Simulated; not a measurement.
Method: DFT PBE, scalar-relativistic, plane waves, PAW. All cells share a 420 eV cutoff and Γ-centred k meshes spaced at most about 0.3 Å⁻¹ (about 0.25 or finer for metals, 2π included). No spin polarisation.

Temperature and zero-point effects are left out.

Compare these two cells of Cd2Se3, each relaxed at this level.

A.

```yaml
crystal:
  lattice:
    - [4.00277, 0.00000, 0.00000]
    - [-2.00138, 3.46650, 0.00000]
    - [0.00000, 0.00000, 8.74997]
  atoms:
    - { symbol: Cd, position: [0.66667, 0.33333, 0.80272] }
    - { symbol: Cd, position: [0.33333, 0.66667, 0.19728] }
    - { symbol: Se, position: [0.66667, 0.33333, 0.36813] }
    - { symbol: Se, position: [0.33333, 0.66667, 0.63187] }
    - { symbol: Se, position: [0.00000, 0.00000, 0.00000] }
```

B.

```yaml
crystal:
  lattice:
    - [2.03422, 1.17446, 8.29507]
    - [-2.03422, 1.17446, 8.29507]
    - [0.00000, -2.34891, 8.29507]
  atoms:
    - { symbol: Cd, position: [0.40121, 0.40121, 0.40121] }
    - { symbol: Cd, position: [0.59879, 0.59879, 0.59879] }
    - { symbol: Se, position: [0.79363, 0.79363, 0.79363] }
    - { symbol: Se, position: [0.20637, 0.20637, 0.20637] }
    - { symbol: Se, position: [0.00000, 0.00000, 0.00000] }
```

Question: Which form is favoured at zero pressure, and by what margin per atom?

Answer: B is lower, by 27 meV/atom. A has space group P-3m1 (No. 164), 24.3 Å³/atom and no gap on its mesh; B has the tetradymite type, space group R-3m (No. 166), 23.8 Å³/atom and no gap. Counting Se atoms around Cd (those within 1.25 times the shortest such distance or 1.15 times the sum of covalent radii, 1.27 where that leaves under three), A and B both have Cd 6. Both come from invented guesses. The lowest form computed isn't among them: it has space group R-3m (No. 166), 26.0 Å³/atom and lies 150 meV/atom below the best shown.

The k mesh leaves some 4 meV/atom of noise in the energy of each metallic cell. No dispersion correction is applied, so the spacing and binding between layers, chains or molecules are poorly described (P-3m1, R-3m), and this can change margins and order among such cells. Cells relaxed within their symmetry can be saddle points. Some types were kept out of the candidates beforehand, so the set may lack a known form.
